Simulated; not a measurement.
RuCl2:

```
Ru Cl
1.0
     3.13540   -1.92206    0.00000
     3.13540    1.92206    0.00000
    -0.00617    0.00000    8.84314
Ru Cl
2 4
Direct
  0.00000 0.00000 0.00000
  0.00000 0.00000 0.50000
  0.68790 0.68790 0.14445
  0.68790 0.68790 0.64445
  0.31210 0.31210 0.35555
  0.31210 0.31210 0.85555
```

The cell comes from a database or a generator and needn't be the stable form of this composition.

The cell isn't the ideal one: another cell of the same crystal, with 6 atoms.

Base run:

```yaml
Program: an electronic-structure code
Functional: r2SCAN
Potentials_or_basis: built-in PAW
Cutoff: "500 eV (not typed: the program's choice for these potentials)"
k_mesh: 6 × 6 × 2
Occupations: gaussian, width 0.05 eV
Spin: collinear spin, antiferromagnetic start
Starting_moments: "[1.0, -1.0, 0.0, 0.0, 0.0, 0.0] μB"
```

Its results: band gap on the k mesh 0.96 eV; pressure -0.8 GPa; net moment 0.00 μB per cell; largest force 2.569 eV/Å.

**Question.** The run is repeated on the same cell with these changes: functional from r2SCAN to PBE; cutoff from 500 eV (not typed: the program's choice for these potentials) to 420 eV (not typed: the program's choice for these potentials); hubbard terms from none to Ru d U = 6 eV; hubbard projectors from none to ortho-atomic (the default). What comes out?

**Answer.** Band gap on the k mesh 2.96 eV; pressure 5.8 GPa; net moment 0.00 μB per cell; largest force 2.209 eV/Å.

Several settings changed at once, so the effect can't be laid on one alone.

Caveats: the magnetic or orbital state may not be the lowest; forces of over 1 eV/Å show positions far from the minimum, so gaps and moduli don't describe the material at rest; the starting moments weren't kept; the PAW data sets come from PBE, with cores solved anew for the run's functional, which leaves a small shift of forces and pressure (some runs).

A k mesh can miss the band edges.

Wall time of the runs with 6 atoms in the input: r2SCAN single point, 2.4 min; PBE+U single point, 9.6 min. They ran on 2 threads of Arm Neoverse V2. Launch command: `dft run input.yaml --threads 2 --pin off --max-ram 5632MiB --backend cpu --events-out ev --progress --plain --runs-dir out`. Each time covers all that its run computed. The hosts were shared, so the times are rough. The program was a development build.
